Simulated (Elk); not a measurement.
Turning relativity up and down in Lu (bcc type)

```
CELL_PARAMETERS angstrom
-1.86673 1.86673 1.86673
1.86673 -1.86673 1.86673
1.86673 1.86673 -1.86673
ATOMIC_POSITIONS crystal
Lu 0.00000 0.00000 0.00000
```

This is a prototype cell at a chosen volume, and whether it is the ground state is a separate question.

Computed with Elk 11.2.3 (with local patches); functional LDA, scalar-relativistic. Settings: a Γ-centred 15×15×15 k mesh, Fermi–Dirac smearing of 0.082 eV, R·Kmax = 7.5, lmax = 8, sphere radii Lu 2.60 bohr, no spin polarisation. Methods: all-electron APW+lo with Dirac cores.

Spin–orbit coupling is left out of the bands (the Dirac cores keep it), which matters for the heavy atoms. Elk's basis wasn't converged run by run.

The speed of light is multiplied by the factor in the first column at a fixed cell: 100 is the non-relativistic limit, and factors under 1 make relativity stronger than in nature. Core levels are depths below the Fermi level (valence top where gapped); d and s states are counted within 12 eV under the Fermi level.

```tsv
c/c0	N(EF), interpolated DOS (states/eV/atom)	Lu 4s (eV)	Lu 4p splitting (eV)	centre of filled d (eV)	filled s in the sphere (e)	sphere electrons − Z, Lu
1	2.18	478.8	54.40	-1.13	0.30	?
1.3	2.25	445.1	29.37	-1.04	0.26	-2.016
2	2.24	420.5	11.55	-0.97	0.23	-2.001
5	2.25	406.8	1.77	?	0.22	-1.991
100	2.25	404.3	0.00	-0.92	0.22	?
```

**Question.** What belongs in the row "1", column "sphere electrons − Z, Lu"?

**Answer.** -2.032.

**Question.** What belongs in the row "100", column "sphere electrons − Z, Lu"?

**Answer.** -1.989.

**Question.** What belongs in the row "5", column "centre of filled d (eV)"?

**Answer.** -0.93.

Time and hardware: 5 timed runs behind this took 23 to 24 s of wall time each (median 23 s), on one thread of Arm Neoverse V2. Launch command: `OMP_NUM_THREADS=1 elk`. The hosts were shared, so the times are rough.
